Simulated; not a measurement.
## Relaxation: Li$_{2}$SiPbS$_{4}$

Input:

```yaml
crystal:
  lattice:
    - [-3.227856, 3.227856, 3.840478]
    - [3.227856, -3.227856, 3.840478]
    - [3.227856, 3.227856, -3.840478]
  atoms:
    - { symbol: Pb, position: [0.0, 0.0, 0.0] }
    - { symbol: Si, position: [0.5, 0.5, 0.0] }
    - { symbol: S, position: [0.4654, 0.4654, 0.606] }
    - { symbol: S, position: [0.5346, 0.1406, 0.0] }
    - { symbol: S, position: [0.8594, 0.8594, 0.394] }
    - { symbol: S, position: [0.1406, 0.5346, 0.0] }
    - { symbol: Li, position: [0.75, 0.25, 0.5] }
    - { symbol: Li, position: [0.25, 0.75, 0.5] }
  symmetry: { tolerance: 0.0003 }
kpoints:
  mp_grid: { grid: [6, 6, 6], shift: [0, 0, 0] }
magnetization:
  spin_polarized: false
scf:
  occupations: { method: gaussian, width: 0.045 }
  lower_state_search: "off"
hamiltonian:
  pseudopotentials: { kind: paw }
  xc: pbe
basis:
  ecutwfc: 420
  fft_grid_basis: typed
relax:
  max_steps: 40
  cell: { p_target: 0.0 }
output:
  forces: true
  stress: true
  eigenvalues: true
  bader: true
  populations: true
  elf: true
  write_potential: true
  volumetric_format: npy
  dos:
    e_range: [-12, 8]
    de: 0.05
    projected: { site_lists: { Li: [Li], Pb: [Pb], S: [S], Si: [Si] } }
  write_density: true
checkpoint:
  read: saved_state
```

The command:

```bash
dft run input.yaml --threads 2 --pin off --max-ram 2560MiB --backend cpu --events-out ev --progress --plain --runs-dir out
```

Origin of the cell: a known structure type with other elements, at an estimated volume, so it need not be a known compound.

The saved state is a converged single point of the same cell.

Output (shortened):

```
Pseudopotentials: kind: paw
Pseudopotential: Pb, paw, valence charge 14, recommended cutoff 420 eV (normal), Pb.paw
Pseudopotential: Si, paw, valence charge 4, recommended cutoff 420 eV (normal), Si.paw
Pseudopotential: S, paw, valence charge 6, recommended cutoff 420 eV (normal), S.paw
Pseudopotential: Li, paw, valence charge 3, recommended cutoff 420 eV (normal), Li.paw
Functional definition: PBE
  exchange = pbe_x(kappa = kappa, mu = beta*pi^2/3)
  correlation = pbe_c(beta = beta)
Crystal: 8 atoms, lattice volume = 160.057 Å³
Basis set: ecut = 420 eV, 3109 PW (Γ), exchange–correlation on 80×80×80 points (8 copies of the dense FFT grid, shifted against one another)
Bands: 32, of which v1, the nominal top of the filled ones, is band 24 counted from 1 (23 counted from 0)
[… 12 lines left out …]
Initial density: read from a saved state, or passed on in memory by an earlier SCF of this step, an earlier step, the calling program or the single point that the run made first
Functional: x = pbe(κ = 0.804, μ = 0.219515), c = pbe(β = 0.066725)
SCF iter   1: F=—  HF=-16567.368900 eV  Δρ=2.16e-4  dr2=9.20e-5
SCF iter   2: F=—  HF=-16567.369050 eV  Δρ=1.07e-4  dr2=1.66e-5
SCF iter   3: F=—  HF=-16567.369081 eV  Δρ=2.58e-5  dr2=1.17e-6
SCF iter   4: F=-16567.369083 eV  HF=-16567.369083 eV  Δρ=5.64e-6  dr2=8.06e-8
relax step   1: F+E_penalty+E_count = -16567.369083 eV  Δ(F+E_penalty+E_count) = +0.000e0 eV  max|allowed force component| = 4.715e-1 eV/Å  Δτ_max = 0.0000 Å  P = +0.104 GPa  Ω = 160.057 Å³ […]
relax step   2: F+E_penalty+E_count = -16567.479324 eV  Δ(F+E_penalty+E_count) = -1.102e-1 eV  max|allowed force component| = 8.388e-2 eV/Å  Δτ_max = 0.0684 Å  P = -0.714 GPa  Ω = 167.714 Å³ […]
relax step   3: F+E_penalty+E_count = -16567.484261 eV  Δ(F+E_penalty+E_count) = -4.937e-3 eV  max|allowed force component| = 1.085e-2 eV/Å  Δτ_max = 0.0065 Å  P = -0.044 GPa  Ω = 165.981 Å³ […]
relax step   4: F+E_penalty+E_count = -16567.484381 eV  Δ(F+E_penalty+E_count) = -1.202e-4 eV  max|allowed force component| = 1.494e-3 eV/Å  Δτ_max = 0.0015 Å  P = +0.002 GPa  Ω = 165.757 Å³ […]
relax step   5: F+E_penalty+E_count = -16567.484768 eV  Δ(F+E_penalty+E_count) = -3.873e-4 eV  max|allowed force component| = 1.526e-3 eV/Å  Δτ_max = 0.0000 Å  P = +0.005 GPa  Ω = 165.757 Å³  stress off target by 2.64e-2 GPa […]
SCF 5 converged in 5 iterations: F = -16567.484768 eV  dr2 = 4.83e-12
basis re-selected at this cell: Δ(F+E_penalty+E_count) = -3.873e-4 eV, ΔP = +0.002 GPa vs the last step (what re-selecting the basis moved, of the pressure what is left beyond the Pulay corre […]
SCF converged after 5 iterations
Free energy (F): -16567.484768 eV
Harris-Foulkes:  -16567.484768 eV  (|F-HF|=2.36e-10)
Internal energy: -16567.484768 eV  (E = F + TS)
E sigma→0 (E₀):  -16567.484768 eV
Fermi energy:    5.997184 eV
--- Per-component energies (eV) ---
  E_band       = -276.619549
  E_kinetic    = 801.176979
  E_local      = -2069.904473  (includes V_loc(G=0)·N_el)
  E_nonlocal   = 421.907635
  E_hartree    = 753.669078
  E_xc         = -688.479762
  E_vxc        = -559.702328  (∫ρ·V_xc dr)
  E_paw        = -13358.750919  (= ΣΔE_a)
  E_vpaw       = -377.435607  (= ΣTr[D̂ρ^β])
  E_aug_tail   = 0.000094  (compensation charges beyond the density's cutoff)
  E_ewald      = -2427.103401
  E_smearing   = -0.000000  (= −TS)
  Σ components = -16567.484768   (vs F -16567.484768, Δ=0.00e0)
--- Forces (eV/Å), atoms counted from 1 ---
  atom   1  Pb    -0.000000     0.000000     0.000000
  atom   2  Si    -0.000000     0.000000     0.000000
  atom   3  S     -0.001388    -0.001388    -0.001526
  atom   4  S     -0.001388     0.001388     0.001526
  atom   5  S      0.001388     0.001388    -0.001526
  atom   6  S      0.001388    -0.001388     0.001526
  atom   7  Li    -0.000000     0.000000    -0.000000
  atom   8  Li    -0.000000    -0.000000    -0.000000
  max |Σ_I F_I| component: 3.38e-17 eV/Å
--- Stress (GPa, compression-positive) ---
       -0.006436      -0.000000       0.000000
        0.000000      -0.006436      -0.000000
       -0.000000      -0.000000       0.026430
  P = ⅓ Tr σ = 0.0045 GPa (0.045 kbar)
--- Relaxed structure (4 steps of the walk, 4 accepted, 1 SCFs on fresh bases) ---
  F+E_penalty+E_count = -16567.484768 eV   max|allowed force component| = 1.526e-3 eV/Å   (the final SCF, on the basis selected at the relaxed cell)
  cell:  # Å, volume = 165.7567 Å³
    - [-3.243326, 3.243326, 3.939398]
    - [3.243326, -3.243326, 3.939398]
    - [3.243326, 3.243326, -3.939398]
  atoms:
    - { symbol: Pb, position: [4.064e-19, -2.548e-19, -1.448e-19] }
    - { symbol: Si, position: [0.500000, 0.500000, -1.448e-19] }
    - { symbol: S, position: [0.466590, 0.466590, 0.618540] }
    - { symbol: S, position: [0.533410, 0.151950, 0.0] }
    - { symbol: S, position: [0.848050, 0.848050, 0.381460] }
    - { symbol: S, position: [0.151950, 0.533410, 0.0] }
    - { symbol: Li, position: [0.75, 0.250000, 0.500000] }
    - { symbol: Li, position: [0.250000, 0.75, 0.500000] }
--- Löwdin populations: 8 sites ---
  site symbol       q [e]
     0     Pb     13.3882
     1     Si      3.2959
     2      S      6.5541
     3      S      6.5541
     4      S      6.5541
     5      S      6.5541
     6     Li      2.3506
     7     Li      2.3506
  spilling = 0.008296 (of n_electrons = 48.000000)
--- Bader charges: 8 sites ---
  site symbol  charge [e]  shift [e]
     0     Pb      1.0835     0.0000
     1     Si      2.5440     0.0185
     2      S     -1.3452     0.0043
     3      S     -1.3453     0.0043
     4      S     -1.3453     0.0043
     5      S     -1.3453     0.0043
     6     Li      0.8768     0.0006
     7     Li      0.8768     0.0006
  estimated error of the sums over rays = 6.5e-4 e
```

Before:

Space group I-42m (No. 121); the run's cell has a = 5.966 Å, b = 5.966 Å, c = 5.966 Å, α = 114.48°, β = 114.48°, γ = 99.85°. Shortest distances: S–Si 2.19 Å, Li–S 2.43 Å, Pb–S 3.03 Å, S–S 3.56 Å.

The relaxed structure.

Space group I-42m (No. 121); the run's cell has a = 6.046 Å, b = 6.046 Å, c = 6.046 Å, α = 115.12°, β = 115.12°, γ = 98.68°. Shortest distances: S–Si 2.14 Å, Li–S 2.47 Å, Pb–S 3.10 Å, S–S 3.50 Å.

- Free energy lowered by: 14.5 meV/atom
- Volume change: 3.56 %
- Final pressure: 0.00 GPa
- Relaxation steps listed: 5
- Formation energy (elements under the same functional, gases as molecules, uncorrected): -0.957 eV/atom

Caveats: no spin-orbit coupling, though heavy elements are present; the relaxation held the start's symmetry, so the end may be a saddle point.

Time: 2 min on 2 threads of Arm Neoverse N1, with other jobs on the host, peak memory 0.5 GiB, from a saved density.
